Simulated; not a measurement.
**Ionic part of the dielectric constant of RbCl at 3.5 GPa, mode by mode**

Level of theory: DFT LDA, scalar-relativistic, plane waves, PAW. Settings: 420 eV plane-wave cutoff, Γ-centred 6×6×6 mesh, fixed occupations. No spin polarisation. Phonons by linear response, acoustic sum rule imposed.

The structure is cubic, space group F-43m (No. 216). The conventional cell has a = 6.716 Å, b = 6.716 Å, c = 6.716 Å, α = 90.00°, β = 90.00°, γ = 90.00°. Around Rb (site symmetry -43m) lie 4 Cl at 2.91 Å. Around Cl (site symmetry -43m) lie 4 Rb at 2.91 Å.

The cell is the ideal cubic zincblende prototype; this isn't the usual structure of the compound.

The primitive cell has V = 75.72 Å³ and ε∞,yy = 2.218. Each polar mode adds Δε = (4.92064×10⁷/V)·S/ν² along y, with S its oscillator strength in e²/amu, ν in cm⁻¹ and V in Å³.

Question: From these modes, find each Δε and ε0,yy.
| ν (cm⁻¹) | S_yy (e²/amu) |
| --- | --- |
| 194.8 | 0.04398 |

Answer:
```csv
ν (cm⁻¹),Δε
194.8,0.75
```

The sum is 0.753, so ε0,yy = 2.97; the run's tensor has 2.97.

Question: Where do the longitudinal modes lie for a wave vector along y?

Answer: At 225 cm⁻¹. The Lyddane–Sachs–Teller product Π(ν_LO/ν_TO)² = 1.34 matches ε0/ε∞ = 1.34.

Cost: 1 run of about 2.8 core-minutes, on Intel Xeon Processor @ 2.50GHz (Skylake/Cascade Lake) (shared hosts).